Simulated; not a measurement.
Input and command of a calculation (plane waves; scalar-relativistic PAW potentials unless the input names others):

```yaml
crystal:
  lattice:
    - [4.4677437609, 0.0, 0.0]
    - [0.0, 4.4677437609, 0.0]
    - [0.0, 0.0, 4.4677437609]
  atoms:
    - { symbol: Pd, position: [0.5, 0.0, 0.0], spin: 0.2 }
    - { symbol: Pd, position: [0.0, 0.5, 0.0], spin: 0.2 }
    - { symbol: Pd, position: [0.0, 0.0, 0.5], spin: 0.2 }
    - { symbol: S, position: [0.0, 0.0, 0.0], spin: 0.2 }
basis:
  ecutwfc: 500
kpoints:
  mp_grid: { grid: [10, 10, 10] }
hamiltonian:
  xc: r2scan
scf:
  occupations: { method: methfessel_paxton, width: 0.01 }
output:
  forces: true
  eigenvalues: true
  stress: true
relax:
  adjacent_minimum: "off"
  f_tol: 0.01
  max_steps: 80
  cell: { stress_tol: 0.05 }
magnetization:
  spin_polarized: true
```

```bash
dft run input.yaml --threads 1 --pin off --max-ram 2560MiB --backend cpu --events-out ev --progress --plain --runs-dir out
```

Abridged log:
```
Basis set: ecut = 500 eV, 2301 PW (Γ), exchange–correlation on 144×144×144 points (64 copies of the dense FFT grid, shifted against one another)
Bands: 37, of which v1, the nominal top of the filled ones, is band 30 counted from 1 (29 counted from 0)
Symmetry: 48 space group operations
k-points: 56 of 1000
SCF iter   1: F=—  HF=-21865.258394 eV  |F-HF|=—  |Δ(HF+E_count)|=         —  Δρ=5.92e-2 (↑5.92e-2 ↓5.15e-2) dr2=1.30e1  dr2_τ=1.05e-1  dr2_m=3.18e-2  M=0.310 μB ∫|m|=0.346 μB  β_m=0.30  ethr=3.10e-3  ⟨swp⟩=6.3  Hψ=17192  notcnv=0
spin=Collinear: Resta preconditioning applied to the charge; magnetization (m = ρ↑ − ρ↓) channel mixes plain (no charge-response kernel on spin).
SCF iter   2: F=—  HF=-21862.790696 eV  |F-HF|=—  |Δ(HF+E_count)|=    2.47e0  S|Δr|=    0.00e0  Δρ=2.78e-2 (↑2.78e-2 ↓2.23e-2) dr2=2.50e0  dr2_τ=3.03e-2  dr2_m=2.40e-2  M=0.238 μB ∫|m|=0.262 μB  β_m=0.30  ethr=3.10e-3  ⟨swp⟩=3.1  Hψ=8201  notcnv=0  defer=212  κ⁻¹=1.0e0(r=1)
SCF iter   3: F=—  HF=-21862.329626 eV  |F-HF|=—  |Δ(HF+E_count)|=   4.61e-1  S|Δr|=    0.00e0  Δρ=1.13e-2 (↑1.00e-2 ↓1.13e-2) dr2=1.88e-1  dr2_τ=1.35e-2  dr2_m=1.33e-2  M=0.227 μB ∫|m|=0.243 μB  β_m=0.30  ethr=3.10e-3  ⟨swp⟩=2.0  Hψ=7045  notcnv=0  defer=218  κ⁻¹=3.3e-3(r=2)
SCF iter   4: F=—  HF=-21862.349203 eV  |F-HF|=—  |Δ(HF+E_count)|=   1.96e-2  S|Δr|=    0.00e0  Δρ=5.21e-3 (↑3.58e-3 ↓5.21e-3) dr2=3.24e-2  dr2_τ=1.07e-3  dr2_m=7.23e-3  M=0.222 μB ∫|m|=0.233 μB  β_m=0.30  ethr=3.14e-4  ⟨swp⟩=2.8  Hψ=7373  notcnv=0  defer=218  κ⁻¹=6.8e-4(r=3)
SCF iter   5: F=—  HF=-21862.356462 eV  |F-HF|=—  |Δ(HF+E_count)|=   7.26e-3  S|Δr|=    0.00e0  Δρ=3.17e-3 (↑3.17e-3 ↓1.92e-3) dr2=9.24e-3  dr2_τ=2.32e-4  dr2_m=4.21e-3  M=0.211 μB ∫|m|=0.220 μB  β_m=0.30  ethr=5.40e-5  ⟨swp⟩=3.0  Hψ=7661  notcnv=0  defer=218  κ⁻¹=2.7e-5(r=4)
SCF iter   6: F=—  HF=-21862.358508 eV  |F-HF|=—  |Δ(HF+E_count)|=   2.05e-3  S|Δr|=    0.00e0  Δρ=2.77e-3 (↑2.38e-3 ↓2.77e-3) dr2=1.81e-3  dr2_τ=1.84e-4  dr2_m=4.93e-3  M=0.145 μB ∫|m|=0.159 μB  β_m=0.30  ethr=1.54e-5  ⟨swp⟩=2.8  Hψ=6598  notcnv=0  defer=218  κ⁻¹=9.4e-7(r=5)
SCF iter   7: F=—  HF=-21862.359903 eV  |F-HF|=—  |Δ(HF+E_count)|=   1.40e-3  S|Δr|=    0.00e0  Δρ=2.33e-3 (↑1.40e-3 ↓2.33e-3) dr2=1.71e-3  dr2_τ=4.19e-5  dr2_m=2.68e-3  M=0.143 μB ∫|m|=0.153 μB  β_m=0.30  ethr=3.02e-6  ⟨swp⟩=2.0  Hψ=6516  notcnv=0  defer=218  κ⁻¹=8.6e-7(r=6)
SCF iter   8: F=—  HF=-21862.360468 eV  |F-HF|=—  |Δ(HF+E_count)|=   5.65e-4  S|Δr|=    0.00e0  Δρ=1.63e-3 (↑1.63e-3 ↓1.53e-3) dr2=1.91e-4  dr2_τ=4.14e-5  dr2_m=2.00e-3  M=0.124 μB ∫|m|=0.132 μB  β_m=0.65  ethr=2.85e-6  ⟨swp⟩=2.2  Hψ=6519  notcnv=0  defer=218
Mixer restart at iter 8: flushing history
spin-set hold released at iteration 8 (site moments contracting): the magnetisation degrees of freedom join the quasi-Newton model from the next iteration; the mixer history was flushed
   ...
SCF iter   6: F=-21862.362588 eV  HF=-21862.362588 eV  |F-HF|=3.61e-9  |Δ(HF+E_count)|=   1.00e-8  S|Δr|=    0.00e0  Δρ=1.36e-6 (↑1.36e-6 ↓1.26e-6) dr2=1.35e-8  dr2_τ=5.19e-11  dr2_m=1.05e-11  M=0.020 μB ∫|m|=0.020 μB  ethr=3.71e-11  ⟨swp⟩=3.8  Hψ=11497  notcnv=0
the starting moments were not kept: the SCF closed with an absolute magnetisation of 2.0e-2 μB, where they sum to 0.8 μB in size (4 sites). That is at most 0.1 of that sum.
SCF 2 converged in 6 iterations: F = -21862.362588 eV  dr2 = 1.35e-8
relax step   2: F+E_penalty+E_count = -21862.36258834 eV  Δ(F+E_penalty+E_count) = -9.776e-5 eV  max|allowed force component| = 4.799e-30 eV/Å  Δτ_max = 0.0000 Å  P = -0.019 GPa  Ω = 89.104 Å³  energy of the carried Pulay correction = +7.105e-5 eV  (6 SCF iters, dr2 threshold 2.22e-8 eV, accepted)
Initial wavefunctions: pseudopotential atomic-orbital guess (no wavefunctions were taken with the density)
SCF iter   1: F=—  HF=-21862.362486 eV  |F-HF|=—  |Δ(HF+E_count)|=         —  Δρ=2.51e-6 (↑2.51e-6 ↓2.45e-6) dr2=1.62e-8  dr2_τ=5.29e-9  dr2_m=1.67e-11  M=0.020 μB ∫|m|=0.020 μB  β_m=1.20  ethr=3.13e-7  ⟨swp⟩=3.0  Hψ=28887  notcnv=0
spin=Collinear: Resta preconditioning applied to the charge; magnetization (m = ρ↑ − ρ↓) channel mixes plain (no charge-response kernel on spin).
SCF iter   2: F=—  HF=-21862.362484 eV  |F-HF|=—  |Δ(HF+E_count)|=   2.11e-6  S|Δr|=    0.00e0  Δρ=1.79e-6 (↑1.79e-6 ↓1.76e-6) dr2=9.92e-9  dr2_τ=4.98e-10  dr2_m=3.25e-12  M=0.020 μB ∫|m|=0.020 μB  β_m=1.20  ethr=2.70e-11  ⟨swp⟩=2.8  Hψ=7549  notcnv=0  κ⁻¹=1.0e0(r=1)
SCF iter   3: F=—  HF=-21862.362484 eV  |F-HF|=—  |Δ(HF+E_count)|=   2.25e-9  S|Δr|=    0.00e0  Δρ=9.79e-7 (↑9.79e-7 ↓9.58e-7) dr2=4.81e-9  dr2_τ=1.19e-10  dr2_m=1.96e-12  M=0.020 μB ∫|m|=0.020 μB  β_m=1.20  ethr=1.65e-11  ⟨swp⟩=1.0  Hψ=4144  notcnv=0  κ⁻¹=1.9e-1(r=2)
SCF iter   4: F=—  HF=-21862.362484 eV  |F-HF|=—  |Δ(HF+E_count)|=  9.71e-10  S|Δr|=    0.00e0  Δρ=5.58e-7 (↑5.40e-7 ↓5.58e-7) dr2=9.60e-10  dr2_τ=3.42e-11  dr2_m=4.12e-13  M=0.020 μB ∫|m|=0.020 μB  β_m=1.20  ethr=8.02e-12  ⟨swp⟩=2.2  Hψ=5585  notcnv=0  κ⁻¹=8.9e-3(r=3)
SCF iter   5: F=—  HF=-21862.362484 eV  |F-HF|=—  |Δ(HF+E_count)|=  2.44e-10  S|Δr|=    0.00e0  Δρ=3.65e-7 (↑3.65e-7 ↓3.65e-7) dr2=3.71e-10  dr2_τ=1.62e-11  dr2_m=3.73e-13  M=0.020 μB ∫|m|=0.020 μB  β_m=1.20  ethr=1.60e-12  ⟨swp⟩=1.9  Hψ=4427  notcnv=0  κ⁻¹=6.2e-3(r=4)
SCF iter   6: F=—  HF=-21862.362484 eV  |F-HF|=—  |Δ(HF+E_count)|=  1.71e-10  S|Δr|=    0.00e0  Δρ=1.69e-7 (↑1.66e-7 ↓1.69e-7) dr2=4.32e-11  dr2_τ=2.92e-12  dr2_m=2.52e-13  M=0.020 μB ∫|m|=0.020 μB  β_m=1.20  ethr=1.00e-12  ⟨swp⟩=2.0  Hψ=4736  notcnv=0  κ⁻¹=1.1e-3(r=5)
SCF iter   7: F=-21862.362484 eV  HF=-21862.362484 eV  |F-HF|=1.02e-10  |Δ(HF+E_count)|=  9.82e-11  S|Δr|=    0.00e0  Δρ=6.11e-8 (↑6.11e-8 ↓4.76e-8) dr2=7.02e-12  dr2_τ=8.52e-14  dr2_m=6.46e-13  M=0.020 μB ∫|m|=0.020 μB  ethr=1.00e-12  ⟨swp⟩=4.0  Hψ=12526  notcnv=0
the starting moments were not kept: the SCF closed with an absolute magnetisation of 2.0e-2 μB, where they sum to 0.8 μB in size (4 sites). That is at most 0.1 of that sum.
SCF 3 converged in 7 iterations: F = -21862.362484 eV  dr2 = 7.02e-12
SCF converged after 7 iterations
Stability not checked: this state was not tested for a lower state beside it, because cold or Methfessel-Paxton smearing, or corrected tetrahedra, fill the levels in a way that the test cannot read (fill_not_monotonic; see scf.lower_state_search)
Magnetization: 0.0203 μB (30.0101 up, 29.9899 down)
Absolute magnetization: 0.0203 μB (∫|ρ↑−ρ↓|, with the PAW one-centre terms)
Spin contamination: 0.0000 ħ² per cell (⟨S²⟩ above its minimum at these occupations)
Per-site moments (μB) at R_I (Å): [(0.00463805, 0.92121251), (0.00463805, 0.92121251), (0.00463805, 0.92121251), (0.00246316, 0.92121251)]
Free energy (F): -21862.362484 eV
Harris-Foulkes:  -21862.362484 eV  (|F-HF|=1.02e-10)
Internal energy: -21862.362454 eV  (E = F + TS)
E sigma→0 (E₀):  -21862.362476 eV
Entropy (-TS):   -0.000029 eV (-0.007 meV/atom)
Fermi energy:    9.684657 eV
--- Forces (eV/Å), atoms counted from 1 ---
  atom   1  Pd     0.00000000     0.00000000     0.00000000
  atom   2  Pd     0.00000000     0.00000000     0.00000000
  atom   3  Pd     0.00000000     0.00000000     0.00000000
  atom   4  S      0.00000000     0.00000000     0.00000000
--- Stress (GPa, compression-positive) ---
       -0.019739       0.000000       0.000000
        0.000000      -0.019739       0.000000
        0.000000       0.000000      -0.019739
  P = ⅓ Tr σ = -0.0197 GPa (-0.197 kbar)
--- Relaxed structure (2 steps of the walk, 2 accepted, 1 SCFs on fresh bases) ---
  F+E_penalty+E_count = -21862.36248370 eV   max|allowed force component| = 3.024e-30 eV/Å   (the final SCF, on the basis selected at the relaxed cell)
  cell:  # Å, volume = 89.1041 Å³
    - [4.46648493, 0.0, 0.0]
    - [0.0, 4.46648493, 0.0]
    - [0.0, 0.0, 4.46648493]
  atoms:
    - { symbol: Pd, position: [0.5, 0.0, 0.0] }
    - { symbol: Pd, position: [0.0, 0.5, 0.0] }
    - { symbol: Pd, position: [0.0, 0.0, 0.5] }
    - { symbol: S, position: [0.0, 0.0, 0.0] }
```

Apart from outputs and empty bands, the input differs from a reference run on usual settings in magnetization: not typed → {"spin_polarized": true} (small starting moments); scf.occupations.method: "gaussian" → "methfessel_paxton"; scf.occupations.width: 0.1 → 0.01. The reference, at the same start, ended its own course with a relaxed volume of 22.28 Å³/atom, pressure -0.01 GPa, largest force 0.000 eV/Å, no gap on the mesh. This run converged in 36 SCF iterations over all its steps (reference: 18) with an energy at zero smearing 0.14 meV/atom above the reference's, a relaxed volume of 22.28 Å³/atom, pressure -0.02 GPa, largest force 0.000 eV/Å, no gap on the mesh. Its k mesh, for so narrow a smearing in a metal, is looser than usual, yet energy, pressure and forces hardly moved.

Time: 4.6 min on 1 thread of Intel(R) Xeon(R) Platinum 8259CL CPU @ 2.50GHz (Skylake/Cascade Lake), on a shared host, peak memory 0.86 GiB.